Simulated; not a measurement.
# HfTe2: the cost of one run

Program: an electronic-structure code. Level of theory: DFT PBE+D3(BJ), scalar-relativistic, plane waves, PAW. These are calculated values, not measurements.

20 further runs of the same task are left out: 20 set aside as unsound or not needed. Runs told in other sessions of the task aren't counted.

## (1) The structure to begin with

The structure is trigonal, space group P-3m1 (No. 164). The conventional cell has a = 4.113 Å, b = 4.113 Å, c = 32.000 Å, α = 90.00°, β = 90.00°, γ = 120.00°. Hf (site symmetry -3m) is surrounded by 6 Te at 2.87 Å. Te (site symmetry 3m) has 3 Hf at 2.87 Å in its first shell of neighbours.

Structure file:

```
CELL_PARAMETERS angstrom
4.11300 0.00000 0.00000
-2.05650 3.56196 0.00000
0.00000 0.00000 32.00000
ATOMIC_POSITIONS crystal
Hf 0.00000 0.00000 0.50000
Te 0.33333 0.66667 0.55027
Te 0.66667 0.33333 0.44973
```

This is the geometry of the first run shown, built on a cell relaxed beforehand with the same method.

## (2) Plan of the line

Atoms count from 1 in the order of the input.

The lattice constant and the thickness of a sheet are varied, nothing relaxed.

- lattice constant a of the sheet (both vectors scaled alike): 7 values from 3.592 to 4.217 Å
- thickness: height of Te2 above Te3, all heights scaled alike: 7 values from 3.217 to 3.963 Å

Nothing else is relaxed. Points are written as (first, second).

## (3) The run at (4.113 Å, 3.217 Å)

Along c the cell is not periodic, so the sheet has no images above or below.

Contents of input.yaml:

```yaml
crystal:
  lattice:
    - [4.113, 0.0, 0.0]
    - [-2.0565, 3.5619624858, 0.0]
    - [0.0, 0.0, 32.0]
  atoms:
    - { symbol: Hf, position: [0.0, 0.0, 0.5] }
    - { symbol: Te, position: [0.3333333333, 0.6666666667, 0.550265625] }
    - { symbol: Te, position: [0.6666666667, 0.3333333333, 0.449734375] }
  periodic: [true, true, false]
basis:
  ecutwfc: 420
kpoints:
  mp_grid: { grid: [12, 12, 1] }
hamiltonian:
  xc: pbe
  pseudopotentials: { kind: paw, paw: { folder: soft_1 } }
  dispersion: d3bj
scf:
  occupations: { method: gaussian, width: 0.1 }
output:
  forces: true
  stress: true
  eigenvalues: true
```

Command:

```sh
dft run input.yaml --threads 1 --pin off --max-ram 3072MiB --backend cpu --events-out ev --progress --plain --runs-dir out
```

What time and memory should one allow on 1 thread of Arm Neoverse V2, shared host?

About 22 s, with a peak of 0.69 GiB.
